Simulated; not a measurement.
# BIr (Pm-3m): further runs

The runs below take BIr through relaxation of cell and atoms, with LDA+U.

Everything below comes from runs of the program. Logs are shortened: lines on timing, memory, paths and dates and some standing lists are left out, and cuts for length are marked.

**1. Starting point**

The structure is cubic, space group Pm-3m (No. 221). The conventional cell has a = 2.736 Å, b = 2.736 Å, c = 2.736 Å, α = 90.00°, β = 90.00°, γ = 90.00°. B (site symmetry m-3m) has 8 Ir at 2.37 Å as nearest neighbours. Ir (site symmetry m-3m) is surrounded by 8 B at 2.37 Å.

The cell was built by a generator and needn't be a form met in nature.

**2. Relaxation of cell and atoms, LDA+U**

The input, input.yaml:

```yaml
crystal:
  lattice:
    - [2.73593, 0.0, 0.0]
    - [0.0, 2.73593, 0.0]
    - [0.0, 0.0, 2.73593]
  atoms:
    - { symbol: B, position: [0.5, 0.5, 0.5] }
    - { symbol: Ir, position: [0.0, 0.0, 0.0] }
hamiltonian:
  xc: lda
  pseudopotentials: { kind: paw }
  hubbard: { sites: [{ species: Ir, l: d, u_eff: 2.0 }] }
kpoints:
  mp_grid: { grid: [10, 10, 10] }
scf:
  occupations: { method: fermi_dirac, width: 0.05 }
output:
  forces: true
  stress: true
  eigenvalues: true
  write_density: true
  write_potential: true
  elf: true
  volumetric_format: npy
relax:
  f_tol: 0.01
  max_steps: 40
  cell: { stress_tol: 0.05 }
```

Potentials or basis: built-in PAW.

Command:

```console
$ dft run input.yaml --threads 2 --pin off --max-ram 5632MiB --backend cpu --events-out ev --progress --plain --runs-dir out
```

The program printed:

```text
Warning: RAYON_NUM_THREADS=2 ignored (pool sized by the plan → 2); use --threads N
B: projections on atomic orbitals take those of the free atom [He] 2s2 2p1, of charge +0.00 (hamiltonian.pseudopotentials.projection_atoms); the dataset's partial waves leave at most 3.0e-9 of an orbital's norm unspanned inside its sphere
Ir: projections on atomic orbitals take those of the free atom [Kr 4d10 4f14] 5s2 5p6 5d7 6s2, of charge +0.00 (hamiltonian.pseudopotentials.projection_atoms); the dataset's partial waves leave at most 8.4e-5 of an orbital's norm unspanned inside its sphere
Engine: dft, aarch64-unknown-linux-gnu
Pseudopotentials: kind: paw
Pseudopotential: B, paw, valence charge 3, recommended cutoff 420 eV (normal), B.paw
Pseudopotential: Ir, paw, valence charge 17, recommended cutoff 420 eV (normal), Ir.paw
Functional definition: SPW92
  exchange = slater_x
  correlation = pw_c
Crystal: 2 atoms, lattice volume = 20.479 Å³
Basis set: ecut = 420 eV, 389 PW (Γ)
Bands: 14, of which v1, the nominal top of the filled ones, is band 10 counted from 1 (9 counted from 0)
Symmetry: 48 space group operations
Space group: Pm-3m (ITA 221), of the structure as read, at distance tolerance 2.7e-5 Å
k-points: 56 of 1000
Non-local potential: B, projectors of the file, l = 0: 2, l = 1: 2, l = 2: 1
Non-local potential: Ir, projectors of the file, l = 0: 3, l = 1: 2, l = 2: 2, l = 3: 1
PAW form: soft (Blöchl's): semilocal exchange-correlation on the pseudo side does not see the compensation charge
PAW frozen core: B, regenerated for the run's functional, and the local potential with it (the file was generated under x = pbe(κ = 0.804, μ = 0.2195149727645171), c = pbe(β = 0.06672455060314922))
PAW frozen core: Ir, regenerated for the run's functional, and the local potential with it (the file was generated under x = pbe(κ = 0.804, μ = 0.2195149727645171), c = pbe(β = 0.06672455060314922))
PAW one-centre angular grid: B, 110 points (default); XC on 64 Gauss nodes
PAW one-centre angular grid: Ir, 590 points (default); XC on 64 Gauss nodes
Initial density: superposition of atomic densities (chi_scale 0.1, normalization cell, long waves kept (reshape's long-wave potential 0.00 eV rms))
Initial wavefunctions: pseudopotential atomic-orbital guess
Functional: x = slater, c = lda
iter 1 solved again at ethr=1.79e-3 eV; its pass at ethr=3.10e-3 eV (dr2=3.58e-1 eV) is discarded
SCF iter   1: F=—  HF=-11811.205236 eV  |F-HF|=—  |Δ(HF+E_count)|=         —  Δρ=4.44e-2  dr2=3.58e-1  ethr=1.79e-3  ⟨swp⟩=1.0  Hψ=4882  notcnv=0
preconditioner: auto → none  [metal: Δε(μ)=0.072 eV  Ē_g=10.210 eV  σ=0.050 eV  W_gap=0.32  n_scr=6 (ndim 8)  ℏωp=28.4 eV  f_vac=0.000  D(μ)=0.43/eV (n_scr^D=0)  sad-step TF]
SCF iter   2: F=—  HF=-11811.169083 eV  |F-HF|=—  |Δ(HF+E_count)|=   3.62e-2  Δρ=1.83e-2  dr2=2.33e-2  ethr=1.79e-3  ⟨swp⟩=2.8  Hψ=1266  notcnv=0
SCF iter   3: F=—  HF=-11811.191289 eV  |F-HF|=—  |Δ(HF+E_count)|=   2.22e-2  Δρ=9.20e-3  dr2=2.12e-2  ethr=1.17e-4  ⟨swp⟩=2.0  Hψ=1379  notcnv=0
SCF iter   4: F=—  HF=-11811.188486 eV  |F-HF|=—  |Δ(HF+E_count)|=   2.80e-3  Δρ=9.01e-4  dr2=1.33e-4  ethr=1.06e-4  ⟨swp⟩=2.4  Hψ=1246  notcnv=0
SCF iter   5: F=—  HF=-11811.188546 eV  |F-HF|=—  |Δ(HF+E_count)|=   6.01e-5  Δρ=1.50e-4  dr2=4.88e-6  ethr=6.65e-7  ⟨swp⟩=2.2  Hψ=1407  notcnv=0
SCF iter   6: F=—  HF=-11811.188542 eV  |F-HF|=—  |Δ(HF+E_count)|=   3.86e-6  Δρ=1.49e-5  dr2=3.28e-8  ethr=5.00e-10  ⟨swp⟩=5.7  Hψ=4653  notcnv=0
SCF iter   7: F=-11811.188542 eV  HF=-11811.188542 eV  |F-HF|=9.28e-11  |Δ(HF+E_count)|=   3.20e-9  Δρ=1.09e-6  dr2=1.34e-10  ethr=1.64e-10  ⟨swp⟩=4.9  Hψ=3804  notcnv=0
SCF 1 converged in 7 iterations: F = -11811.188542 eV  dr2 = 1.34e-10
relax step   1: F+E_penalty+E_count = -11811.18854177 eV  Δ(F+E_penalty+E_count) = +0.000e0 eV  max|allowed force component| = 5.785e-30 eV/Å  Δτ_max = 0.0000 Å  P = -13.755 GPa  Ω = 20.479 Å³  (7 SCF iters, dr2 threshold 1.00e-7 eV, accepted)
Crystal: 2 atoms, lattice volume = 19.212 Å³
Initial density: handed on by an earlier stage of this run
Initial wavefunctions: those handed on with the density
iter 1 solved again at ethr=1.31e-4 eV; its pass at ethr=3.10e-3 eV (dr2=2.62e-2 eV) is discarded
SCF iter   1: F=—  HF=-11811.217359 eV  |F-HF|=—  |Δ(HF+E_count)|=         —  Δρ=9.70e-3  dr2=2.62e-2  ethr=1.31e-4  ⟨swp⟩=1.0  Hψ=4769  notcnv=0
preconditioner: auto → none  [metal: Δε(μ)=0.126 eV  Ē_g=10.968 eV  σ=0.050 eV  W_gap=0.43  n_scr=6 (ndim 8)  ℏωp=29.3 eV  f_vac=0.000  D(μ)=0.41/eV (n_scr^D=0)]
SCF iter   2: F=—  HF=-11811.214665 eV  |F-HF|=—  |Δ(HF+E_count)|=   2.69e-3  Δρ=7.75e-3  dr2=1.62e-2  ethr=1.31e-4  ⟨swp⟩=2.0  Hψ=1323  notcnv=0
SCF iter   3: F=—  HF=-11811.210832 eV  |F-HF|=—  |Δ(HF+E_count)|=   3.83e-3  Δρ=1.27e-3  dr2=1.45e-4  ethr=8.08e-5  ⟨swp⟩=2.3  Hψ=1289  notcnv=0
SCF iter   4: F=—  HF=-11811.210830 eV  |F-HF|=—  |Δ(HF+E_count)|=   2.14e-6  Δρ=1.87e-4  dr2=2.25e-6  ethr=7.25e-7  ⟨swp⟩=2.1  Hψ=1311  notcnv=0
SCF iter   5: F=—  HF=-11811.210832 eV  |F-HF|=—  |Δ(HF+E_count)|=   2.14e-6  Δρ=4.87e-5  dr2=4.09e-7  ethr=1.00e-9  ⟨swp⟩=8.7  Hψ=5331  notcnv=0
SCF iter   6: F=-11811.210832 eV  HF=-11811.210832 eV  |F-HF|=3.08e-9  |Δ(HF+E_count)|=   1.16e-7  Δρ=7.02e-6  dr2=4.52e-9  ethr=1.00e-9  ⟨swp⟩=7.1  Hψ=4060  notcnv=0
SCF 2 converged in 6 iterations: F = -11811.210832 eV  dr2 = 4.52e-9
relax step   2: F+E_penalty+E_count = -11811.21083175 eV  Δ(F+E_penalty+E_count) = -2.229e-2 eV  max|allowed force component| = 1.578e-30 eV/Å  Δτ_max = 0.0000 Å  P = +9.785 GPa  Ω = 19.212 Å³  energy of the carried Pulay correction = +1.029e-3 eV  (6 SCF iters, dr2 threshold 2.00e-7 eV, accepted)
Crystal: 2 atoms, lattice volume = 19.719 Å³
iter 1 solved again at ethr=2.24e-5 eV; its pass at ethr=3.10e-3 eV (dr2=4.48e-3 eV) is discarded
SCF iter   1: F=—  HF=-11811.225656 eV  |F-HF|=—  |Δ(HF+E_count)|=         —  Δρ=4.08e-3  dr2=4.85e-3  ethr=2.24e-5  ⟨swp⟩=1.0  Hψ=4709  notcnv=0
preconditioner: auto → none  [metal: Δε(μ)=0.032 eV  Ē_g=10.737 eV  σ=0.050 eV  W_gap=0.16  n_scr=6 (ndim 8)  ℏωp=29.0 eV  f_vac=0.000  D(μ)=0.42/eV (n_scr^D=0)]
SCF iter   2: F=—  HF=-11811.225206 eV  |F-HF|=—  |Δ(HF+E_count)|=   4.49e-4  Δρ=3.41e-3  dr2=3.25e-3  ethr=2.24e-5  ⟨swp⟩=2.0  Hψ=1314  notcnv=0
SCF iter   3: F=—  HF=-11811.224453 eV  |F-HF|=—  |Δ(HF+E_count)|=   7.53e-4  Δρ=5.61e-4  dr2=3.20e-5  ethr=1.63e-5  ⟨swp⟩=2.3  Hψ=1052  notcnv=0
SCF iter   4: F=—  HF=-11811.224455 eV  |F-HF|=—  |Δ(HF+E_count)|=   1.98e-6  Δρ=8.19e-5  dr2=6.06e-7  ethr=1.60e-7  ⟨swp⟩=2.1  Hψ=1237  notcnv=0
SCF iter   5: F=-11811.224456 eV  HF=-11811.224456 eV  |F-HF|=6.03e-8  |Δ(HF+E_count)|=   3.57e-7  Δρ=2.55e-5  dr2=7.27e-8  ethr=1.00e-9  ⟨swp⟩=8.1  Hψ=5023  notcnv=0
SCF 3 converged in 5 iterations: F = -11811.224456 eV  dr2 = 7.27e-8
relax step   3: F+E_penalty+E_count = -11811.22445560 eV  Δ(F+E_penalty+E_count) = -1.362e-2 eV  max|allowed force component| = 1.315e-31 eV/Å  Δτ_max = 0.0000 Å  P = -0.661 GPa  Ω = 19.719 Å³  energy of the carried Pulay correction = +6.092e-4 eV  (5 SCF iters, dr2 threshold 2.00e-7 eV, accepted)
Crystal: 2 atoms, lattice volume = 19.686 Å³
iter 1 solved again at ethr=9.56e-8 eV; its pass at ethr=3.10e-3 eV (dr2=1.91e-5 eV) is discarded
SCF iter   1: F=—  HF=-11811.224558 eV  |F-HF|=—  |Δ(HF+E_count)|=         —  Δρ=2.60e-4  dr2=1.99e-5  ethr=9.56e-8  ⟨swp⟩=2.1  Hψ=4180  notcnv=0
preconditioner: auto → none  [metal: Δε(μ)=0.036 eV  Ē_g=10.736 eV  σ=0.050 eV  W_gap=0.18  n_scr=6 (ndim 8)  ℏωp=29.0 eV  f_vac=0.000  D(μ)=0.42/eV (n_scr^D=0)]
SCF iter   2: F=—  HF=-11811.224557 eV  |F-HF|=—  |Δ(HF+E_count)|=   1.54e-6  Δρ=2.21e-4  dr2=1.39e-5  ethr=9.56e-8  ⟨swp⟩=2.0  Hψ=1096  notcnv=0
SCF iter   3: F=-11811.224554 eV  HF=-11811.224554 eV  |F-HF|=1.17e-8  |Δ(HF+E_count)|=   3.22e-6  Δρ=3.07e-5  dr2=8.67e-8  ethr=1.00e-9  ⟨swp⟩=6.3  Hψ=4696  notcnv=0
SCF 4 converged in 3 iterations: F = -11811.224554 eV  dr2 = 8.67e-8
relax step   4: F+E_penalty+E_count = -11811.22455350 eV  Δ(F+E_penalty+E_count) = -9.790e-5 eV  max|allowed force component| = 9.861e-32 eV/Å  Δτ_max = 0.0000 Å  P = -0.032 GPa  Ω = 19.686 Å³  energy of the carried Pulay correction = +6.361e-4 eV  (3 SCF iters, dr2 threshold 2.00e-7 eV, accepted)
Initial wavefunctions: pseudopotential atomic-orbital guess (no wavefunctions were taken with the density)
iter 1 solved again at ethr=1.43e-9 eV; its pass at ethr=3.10e-3 eV (dr2=2.85e-7 eV) is discarded
SCF iter   1: F=—  HF=-11811.223922 eV  |F-HF|=—  |Δ(HF+E_count)|=         —  Δρ=1.04e-4  dr2=4.09e-7  ethr=1.43e-9  ⟨swp⟩=4.0  Hψ=6292  notcnv=0
preconditioner: auto → none  [metal: Δε(μ)=0.036 eV  Ē_g=10.737 eV  σ=0.050 eV  W_gap=0.18  n_scr=6 (ndim 8)  ℏωp=29.0 eV  f_vac=0.000  D(μ)=0.42/eV (n_scr^D=0)]
SCF iter   2: F=—  HF=-11811.223922 eV  |F-HF|=—  |Δ(HF+E_count)|=   1.31e-7  Δρ=4.93e-5  dr2=9.14e-8  ethr=1.43e-9  ⟨swp⟩=2.2  Hψ=1301  notcnv=0
SCF iter   3: F=—  HF=-11811.223922 eV  |F-HF|=—  |Δ(HF+E_count)|=   5.22e-8  Δρ=2.16e-5  dr2=1.15e-7  ethr=4.57e-10  ⟨swp⟩=2.0  Hψ=1089  notcnv=0
SCF iter   4: F=—  HF=-11811.223922 eV  |F-HF|=—  |Δ(HF+E_count)|=   2.35e-8  Δρ=4.74e-6  dr2=8.27e-10  ethr=4.57e-10  ⟨swp⟩=2.4  Hψ=1151  notcnv=0
SCF iter   5: F=-11811.223922 eV  HF=-11811.223922 eV  |F-HF|=7.28e-12  |Δ(HF+E_count)|=  5.68e-10  Δρ=4.60e-7  dr2=1.06e-11  ethr=1.00e-12  ⟨swp⟩=3.6  Hψ=3546  notcnv=0
SCF 5 converged in 5 iterations: F = -11811.223922 eV  dr2 = 1.06e-11
relax step   5: F+E_penalty+E_count = -11811.22392225 eV  Δ(F+E_penalty+E_count) = +6.313e-4 eV  max|allowed force component| = 2.136e-31 eV/Å  Δτ_max = 0.0000 Å  P = -0.039 GPa  Ω = 19.686 Å³  stress off target by 3.87e-2 GPa  SCF on the basis re-selected at this cell (its energy is not comparable with the rows above)  (5 SCF iters)
basis re-selected at this cell: Δ(F+E_penalty+E_count) = +6.313e-4 eV, ΔP = -0.007 GPa vs the last step (what re-selecting the basis moved, of the pressure what is left beyond the Pulay correction that the steps carried, after the strain that the cell walked since its last selection, with what the two solves' SCF thresholds leave and, on support functions, any second-order correction that the steps lacked; it is no measure of the basis error at this ecutwfc). This SCF's stress stands 3.87e-2 GPa from its target on what of the cell is left free (relax.cell.stress_tol is 5.00e-2 GPa) and its largest allowed force component is 2.14e-31 eV/Å (relax.f_tol is 1.00e-2 eV/Å): within both
SCF converged after 5 iterations
Free energy (F): -11811.223922 eV
Harris-Foulkes:  -11811.223922 eV  (|F-HF|=7.28e-12)
Internal energy: -11811.220706 eV  (E = F + TS)
E sigma→0 (E₀):  -11811.222314 eV
Entropy (-TS):   -0.003216 eV (-1.608 meV/atom)
Fermi energy:    22.998090 eV
--- Per-component energies (eV) ---
  E_band       = -96.361645
  E_kinetic    = 675.166259
  E_local      = -1285.976208  (includes V_loc(G=0)·N_el)
  E_nonlocal   = 91.646238
  E_hartree    = 504.631188
  E_xc         = -299.959863
  E_vxc        = -340.015735  (∫ρ·V_xc dr)
  E_hubbard    = 1.678397  (on-site DFT+U / exact-exchange correction)
  E_vhub       = -4.490962  (the Hubbard potential's part of the band-sum identity)
  E_paw        = -9026.229043  (= ΣΔE_a)
  E_vpaw       = -241.953678  (= ΣTr[D̂ρ^β])
  E_aug_tail   = 0.000049  (compensation charges beyond the density's cutoff)
  E_ewald      = -2472.635159
  E_core_change = 0.457436  (= ΣΔE_core)
  E_smearing   = -0.003216  (= −TS)
  E_closure    = 0.000000  (closes the sum)
  Σ components = -11811.223922   (vs F -11811.223922, Δ=0.00e0)
--- Forces (eV/Å), atoms counted from 1 ---
  atom   1  B      0.00000000     0.00000000    -0.00000000
  atom   2  Ir     0.00000000     0.00000000     0.00000000
  max |Σ_I F_I| component: 4.93e-31 eV/Å
--- Stress (GPa, compression-positive) ---
       -0.038687       0.000000      -0.000000
        0.000000      -0.038687      -0.000000
       -0.000000      -0.000000      -0.038687
  P = ⅓ Tr σ = -0.0387 GPa (-0.387 kbar)
--- Band table (eV; the first three rows and the last of 56) ---
  k-point 0: bands = ["-70.0316", "-26.7083", "-26.7083", "-26.7083", "8.4548", "15.5294", "15.5294", "21.5100", "21.5100", "21.5100", "24.4697", "24.4697", "24.4697", "33.7961"]
  k-point 1: bands = ["-70.0292", "-26.7557", "-26.7042", "-26.7042", "8.6966", "15.6028", "15.6562", "20.8286", "20.8286", "21.5409", "24.0098", "25.2645", "25.2645", "34.0631"]
  k-point 2: bands = ["-70.0231", "-26.8780", "-26.6935", "-26.6935", "9.3821", "15.8020", "15.8528", "19.6925", "19.6925", "21.6229", "23.1980", "26.7507", "26.7507", "34.4647"]
  k-point 55: bands = ["-69.9581", "-27.0711", "-27.0711", "-27.0711", "13.6443", "13.6443", "13.6443", "20.0858", "23.8396", "23.8396", "28.5349", "28.5349", "28.5349", "30.0092"]
Occupation matrices written to <dir>
--- Relaxed structure (4 steps of the walk, 4 accepted, 1 SCFs on fresh bases) ---
  F+E_penalty+E_count = -11811.22392225 eV   max|allowed force component| = 2.136e-31 eV/Å   (the final SCF, on the basis selected at the relaxed cell)
  cell:  # Å, volume = 19.6863 Å³
    - [2.7001488056407865, 1.2839532962581572e-34, -1.925929944387236e-34]
    - [1.1555579666323413e-33, 2.7001488056407865, -6.419766481290786e-35]
    - [-5.135813185032629e-34, -6.419766481290786e-35, 2.7001488056407865]
  atoms:
    - { symbol: B, position: [0.5, 0.5, 0.5] }
    - { symbol: Ir, position: [-3.285052276120768e-34, 1.173232955757418e-34, 4.168160770338922e-50] }
```

Wall time 4.7 s (2 threads of Arm Neoverse V2, shared host); peak memory 0.3 GiB.

What came out:

```
Free energy                            : -11811.2239 eV
Relaxed volume                         : 9.84 Å³/atom
Relaxed cell                           : a = 2.700 Å, b = 2.700 Å, c = 2.700 Å, α = 90.00°, β = 90.00°, γ = 90.00°
Space group after relaxing (to 0.05 Å) : Pm-3m (No. 221)
Energy gained by relaxing              : 17.7 meV/atom
Ionic steps                            : 5
Pressure after relaxing                : 0.0 GPa
Band gap on the k mesh                 : none (metal or under the smearing width)
```

Step by step:
| step | energy change (eV) | largest force (eV/Å) | volume (Å³) |
| --- | --- | --- | --- |
| 1 | 0.0000 | 0.0000 | 20.48 |
| 2 | -0.0223 | 0.0000 | 19.21 |
| 3 | -0.0359 | 0.0000 | 19.72 |
| 4 | -0.0360 | 0.0000 | 19.69 |
| 5 | -0.0354 | 0.0000 | 19.69 |

Final structure:
```
CELL_PARAMETERS angstrom
2.70015 0.00000 0.00000
0.00000 2.70015 0.00000
0.00000 0.00000 2.70015
ATOMIC_POSITIONS crystal
B 0.50000 0.50000 0.50000
Ir 0.00000 0.00000 0.00000
```

Eigenvalues of the final occupation matrices:
```csv
site,spin,trace,eigenvalues
site 1,1,3.92,0.74 0.74 0.81 0.81 0.81
```

Caveat: the plane-wave basis is chosen anew once the cell has moved, so the energies of steps on either side of that aren't comparable; U without spin polarisation on a metal has little footing; the PAW data sets come from PBE, with cores solved anew for the run's functional, which leaves a small shift of forces and pressure; the U is typed as a test and isn't derived for this compound. The run has no spin-orbit coupling, so splittings on Ir are missing.

**3. Relaxation of cell and atoms, LDA+U**

input.yaml, as its differences from that of step 2:

```diff
@@ -11,3 +11,3 @@
   pseudopotentials: { kind: paw }
-  hubbard: { sites: [{ species: Ir, l: d, u_eff: 2.0 }] }
+  hubbard: { sites: [{ species: Ir, l: d, u_eff: 3.0 }] }
 kpoints:
```

Potentials or basis: built-in PAW.

Command:

```console
$ dft run input.yaml --threads 2 --pin off --max-ram 5632MiB --backend cpu --events-out ev --progress --plain --runs-dir out
```

Wall time 4.6 s (2 threads of Arm Neoverse V2, shared host); peak memory 0.3 GiB.

Results (log left out):

```
Free energy                            : -11810.3897 eV
Relaxed volume                         : 9.85 Å³/atom
Relaxed cell                           : a = 2.700 Å, b = 2.700 Å, c = 2.700 Å, α = 90.00°, β = 90.00°, γ = 90.00°
Space group after relaxing (to 0.05 Å) : Pm-3m (No. 221)
Energy gained by relaxing              : 17.4 meV/atom
Ionic steps                            : 5
Pressure after relaxing                : 0.0 GPa
Band gap on the k mesh                 : none (metal or under the smearing width)
```

The path:
| step | energy change (eV) | largest force (eV/Å) | volume (Å³) |
| --- | --- | --- | --- |
| 1 | 0.0000 | 0.0000 | 20.48 |
| 2 | -0.0221 | 0.0000 | 19.22 |
| 3 | -0.0353 | 0.0000 | 19.72 |
| 4 | -0.0354 | 0.0000 | 19.69 |
| 5 | -0.0348 | 0.0000 | 19.69 |

Final structure:
```xyz
2
Lattice="2.7004 0.0000 0.0000 0.0000 2.7004 0.0000 0.0000 0.0000 2.7004" Properties=species:S:1:pos:R:3 pbc="T T T"
B     1.3502    1.3502    1.3502
Ir    0.0000    0.0000    0.0000
```

Levels at points of the mesh, in eV from the Fermi level:
| k point | band 7 | band 8 | band 9 | band 10 | band 11 | band 12 | band 13 | band 14 |
| --- | --- | --- | --- | --- | --- | --- | --- | --- |
| (0.00, 0.00, 0.00) | -7.56 | -1.63 | -1.63 | -1.63 | 1.50 | 1.50 | 1.50 | 10.85 |
| (0.00, 0.00, -0.50) | -6.70 | -5.24 | -5.24 | -1.29 | 1.08 | 7.24 | 7.24 | 9.68 |
| (0.00, -0.50, -0.50) | -4.58 | -4.58 | -3.73 | -3.73 | 0.62 | 3.56 | 4.31 | 6.22 |
| (-0.50, -0.50, -0.50) | -9.46 | -2.90 | 0.79 | 0.79 | 5.64 | 5.64 | 5.64 | 7.00 |

Eigenvalues of the final occupation matrices:
```tsv
site	spin	trace	eigenvalues
site 1	1	3.94	0.75 0.75 0.82 0.82 0.82
```

Caveat: the plane-wave basis is chosen anew once the cell has moved, so the energies of steps on either side of that aren't comparable; U without spin polarisation on a metal has little footing; the PAW data sets come from PBE, with cores solved anew for the run's functional, which leaves a small shift of forces and pressure; the U is typed as a test and isn't derived for this compound. Spin-orbit coupling is left out, which matters for the levels of Ir.

**4. Relaxation of cell and atoms, LDA+U**

input.yaml, as its differences from that of step 3:

```diff
@@ -11,3 +11,3 @@
   pseudopotentials: { kind: paw }
-  hubbard: { sites: [{ species: Ir, l: d, u_eff: 3.0 }] }
+  hubbard: { sites: [{ species: Ir, l: d, u_eff: 4.0 }] }
 kpoints:
@@ -20,6 +20,2 @@
   eigenvalues: true
-  write_density: true
-  write_potential: true
-  elf: true
-  volumetric_format: npy
 relax:
```

Command:

```console
$ dft run input.yaml --threads 2 --pin off --max-ram 5632MiB --backend cpu --events-out ev --progress --plain --runs-dir out
```

It took 4.5 s on 2 threads of Arm Neoverse V2, shared host; peak memory 0.3 GiB.

The run converged. Its results:

| Item | Value |
| --- | --- |
| Free energy | -11809.5655 eV |
| Relaxed volume | 9.85 Å³/atom |
| Relaxed cell | a = 2.701 Å, b = 2.701 Å, c = 2.701 Å, α = 90.00°, β = 90.00°, γ = 90.00° |
| Space group after relaxing (to 0.05 Å) | Pm-3m (No. 221) |
| Energy gained by relaxing | 17.0 meV/atom |
| Ionic steps | 5 |
| Pressure after relaxing | 0.0 GPa |
| Band gap on the k mesh | none (metal or under the smearing width) |

Step by step:
```tsv
step	energy change (eV)	largest force (eV/Å)	volume (Å³)
1	0.0000	0.0000	20.48
2	-0.0218	0.0000	19.24
3	-0.0344	0.0000	19.73
4	-0.0345	0.0000	19.70
5	-0.0339	0.0000	19.70
```

Final structure:
```
B Ir
1.0
     2.70078    0.00000    0.00000
     0.00000    2.70078    0.00000
     0.00000    0.00000    2.70078
B Ir
1 1
Direct
  0.50000 0.50000 0.50000
  0.00000 0.00000 0.00000
```

Levels at points of the mesh, in eV from the Fermi level:
```csv
k point,band 8,band 9,band 10,band 11,band 12,band 13
"(0.00, 0.00, 0.00)",-1.77,-1.77,-1.77,1.52,1.52,1.52
"(0.00, 0.00, -0.50)",-5.37,-5.37,-1.43,1.06,7.22,7.22
"(0.00, -0.50, -0.50)",-4.53,-3.88,-3.88,0.56,3.57,4.30
"(-0.50, -0.50, -0.50)",-2.89,0.73,0.73,5.75,5.75,5.75
```

Eigenvalues of the final occupation matrices:
| site | spin | trace | eigenvalues |
| --- | --- | --- | --- |
| site 1 | 1 | 3.96 | 0.75 0.75 0.82 0.82 0.82 |

Caveat: the plane-wave basis is chosen anew once the cell has moved, so the energies of steps on either side of that aren't comparable; U without spin polarisation on a metal has little footing; the PAW data sets come from PBE, with cores solved anew for the run's functional, which leaves a small shift of forces and pressure; the U is typed as a test and isn't derived for this compound. The run has no spin-orbit coupling, so splittings on Ir are missing.

[end of part 1 of 2]
